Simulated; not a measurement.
**Ca3SnO, settings compared**

The input file (plane waves):

```yaml
crystal:
  lattice:
    - [4.825399, 0.0, 0.0]
    - [0.0, 4.825399, 0.0]
    - [0.0, 0.0, 4.825399]
  atoms:
    - { symbol: Sn, position: [0.5, 0.5, 0.5] }
    - { symbol: Ca, position: [0.5, 0.0, 0.0] }
    - { symbol: Ca, position: [0.0, 0.5, 0.0] }
    - { symbol: Ca, position: [0.0, 0.0, 0.5] }
    - { symbol: O, position: [0.0, 0.0, 0.0] }
  symmetry: { tolerance: 0.0003 }
kpoints:
  mp_grid: { grid: [4, 4, 4], shift: [0, 0, 0] }
magnetization:
  spin_polarized: false
scf:
  occupations: { method: cold, width: 0.1605 }
hamiltonian:
  pseudopotentials: { kind: paw }
  xc: r2scan
basis:
  ecutwfc: 500
output:
  forces: true
  stress: true
  eigenvalues: true
  write_density: true
  write_potential: true
  elf: true
  volumetric_format: npy
relax:
  max_steps: 40
  cell: {}
```

Launch command:

```bash
dft run input.yaml --threads 1 --pin off --max-ram 2560MiB --backend cpu --events-out ev --progress --plain --runs-dir out
```

Origin of the cell: a known structure type with other elements, at an estimated volume, so it need not be a known compound.

Output of this run (shortened):

```
SCF iter   1: F=—  HF=-12078.454171 eV  Δρ=8.47e-3  dr2=1.31e-1  dr2_τ=6.97e-2
SCF iter   2: F=—  HF=-12078.634287 eV  S|Δr|=    0.00e0  Δρ=4.15e-3  dr2=3.07e-2  dr2_τ=1.47e-3  defer=8
SCF iter   3: F=—  HF=-12078.628442 eV  S|Δr|=    0.00e0  Δρ=1.18e-3  dr2=2.57e-3  dr2_τ=3.29e-4  defer=8
SCF iter   4: F=—  HF=-12078.628418 eV  S|Δr|=    0.00e0  Δρ=5.51e-4  dr2=2.58e-4  dr2_τ=3.94e-5  defer=8
SCF iter   5: F=—  HF=-12078.628466 eV  S|Δr|=    0.00e0  Δρ=1.76e-4  dr2=3.60e-5  dr2_τ=2.67e-6  defer=8
SCF iter   6: F=—  HF=-12078.628464 eV  S|Δr|=    0.00e0  Δρ=2.91e-5  dr2=1.19e-6  dr2_τ=3.66e-8  defer=8
SCF iter   7: F=—  HF=-12078.628464 eV  S|Δr|=    0.00e0  Δρ=1.22e-5  dr2=3.02e-7  dr2_τ=1.01e-8  defer=8
SCF iter   8: F=-12078.628464 eV  HF=-12078.628464 eV  S|Δr|=    0.00e0  Δρ=5.20e-6  dr2=3.28e-8  dr2_τ=2.45e-9
relax step   1: F+E_penalty+E_count = -12078.628464 eV  Δ(F+E_penalty+E_count) = +0.000e0 eV  max|allowed force component| = 0.0 eV/Å  Δτ_max = 0.0000 Å  P = -0.294 GPa  Ω = 112.357 Å³  (8 SC […]
relax step   2: F+E_penalty+E_count = -12078.628998 eV  Δ(F+E_penalty+E_count) = -5.338e-4 eV  max|allowed force component| = 0.0 eV/Å  Δτ_max = 0.0000 Å  P = +0.125 GPa  Ω = 111.574 Å³  ener […]
relax step   3: F+E_penalty+E_count = -12078.629053 eV  Δ(F+E_penalty+E_count) = -5.518e-5 eV  max|allowed force component| = 0.0 eV/Å  Δτ_max = 0.0000 Å  P = -0.002 GPa  Ω = 111.806 Å³  ener […]
relax step   4: F+E_penalty+E_count = -12078.628957 eV  Δ(F+E_penalty+E_count) = +9.646e-5 eV  max|allowed force component| = 0.0 eV/Å  Δτ_max = 0.0000 Å  P = -0.001 GPa  Ω = 111.806 Å³  stress off target by 1.22e-3 GPa […]
SCF 4 converged in 5 iterations: F = -12078.628957 eV  dr2 = 3.95e-11
basis re-selected at this cell: Δ(F+E_penalty+E_count) = +9.646e-5 eV, ΔP = +0.001 GPa vs the last step (what re-selecting the basis moved, of the pressure what is left beyond the Pulay corre […]
SCF converged after 5 iterations
Stability not checked: this state was not tested for a lower state beside it, because cold or Methfessel-Paxton smearing, or corrected tetrahedra, fill the levels in a way that the test cannot read (fill_not_monotonic; […]
Free energy (F): -12078.628957 eV
Harris-Foulkes:  -12078.628957 eV  (|F-HF|=3.64e-11)
Internal energy: -12078.627037 eV  (E = F + TS)
E sigma→0 (E₀):  -12078.628317 eV
Entropy (-TS):   -0.001920 eV (-0.384 meV/atom)
Fermi energy:    9.557947 eV
--- Per-component energies (eV) ---
  E_band       = -509.774909
  E_kinetic    = 1201.608031
  E_local      = -3316.947810  (includes V_loc(G=0)·N_el)
  E_nonlocal   = 204.331298
  E_hartree    = 1368.277424
  E_xc         = -860.355909
  E_vxc        = -794.831521  (∫ρ·V_xc dr)
  E_paw        = -6913.089521  (= ΣΔE_a)
  E_vpaw       = -588.896012  (= ΣTr[D̂ρ^β])
  E_aug_tail   = 0.000987  (compensation charges beyond the density's cutoff)
  E_vtau       = 48.405281  (kinetic-family band-sum trace: ∫τ·v_τ [+ j·A + Jᵃ·Aᵃ] dr)
  E_ewald      = -3762.492920
  E_core_change = 0.041383  (= ΣΔE_core)
  E_smearing   = -0.001920  (= −TS)
  Σ components = -12078.628957   (vs F -12078.628957, Δ=0.00e0)
--- Forces (eV/Å), atoms counted from 1 ---
  atom   1  Sn     0.000000     0.000000     0.000000
  atom   2  Ca    -0.000000     0.000000     0.000000
  atom   3  Ca     0.000000     0.000000    -0.000000
  atom   4  Ca    -0.000000    -0.000000     0.000000
  atom   5  O      0.000000     0.000000    -0.000000
  max |Σ_I F_I| component: 0.0 eV/Å
--- Stress (GPa, compression-positive) ---
       -0.001217      -0.000000      -0.000000
       -0.000000      -0.001217       0.000000
       -0.000000       0.000000      -0.001217
  P = ⅓ Tr σ = -0.0012 GPa (-0.012 kbar)
--- Relaxed structure (3 steps of the walk, 3 accepted, 1 SCFs on fresh bases) ---
  F+E_penalty+E_count = -12078.628957 eV   max|allowed force component| = 0.0 eV/Å   (the final SCF, on the basis selected at the relaxed cell)
  cell:  # Å, volume = 111.8058 Å³
    - [4.817497, 0.0, 0.0]
    - [0.0, 4.817497, 0.0]
    - [0.0, 0.0, 4.817497]
  atoms:
    - { symbol: Sn, position: [0.5, 0.5, 0.5] }
    - { symbol: Ca, position: [0.5, 0.0, 0.0] }
    - { symbol: Ca, position: [0.0, 0.5, 0.0] }
    - { symbol: Ca, position: [0.0, 0.0, 0.5] }
    - { symbol: O, position: [0.0, 0.0, 0.0] }
```

The same input was run again with these changes:

1. `scf.n_extra_bands` default → 8; `accuracy` default → high
2. `scf.eigensolver.kind` default → davidson; `scf.lower_state_search` default → "off"
3. `scf.mixing.algorithm` default → anderson; `scf.mixing.beta` default → 0.7; `scf.mixing.ndim` default → 2; `scf.convergence.dr2_threshold` default → 1.0e-08; `scf.n_extra_bands` default → 16
4. `scf.convergence.dr2_threshold` default → 1.0e-16; `scf.max_iter` default → 60

```tsv
run	end	SCF iterations	volume (Å³/atom)	max force component (eV/Å)	moment (μB)	ΔE(σ→0) (meV/atom)
base	converged	23	22.36	0.000	–	0
1	converged	23	22.36	0.000	–	-0.01
2	converged	26	22.36	0.000	–	0.00
3	converged	31	22.36	0.000	–	0.00
4	converged	48	22.36	0.000	–	0.00
```

Energies are compared only where functional, datasets, charge and starting cell are the same.

Caveats of the base run: the k mesh is coarse if the cell is a metal; the relaxation held the start's symmetry, so the end may be a saddle point; wide smearing.

The base run ran for 13 s of wall time on 1 CPU thread(s) of a shared host, from the program's own first density.
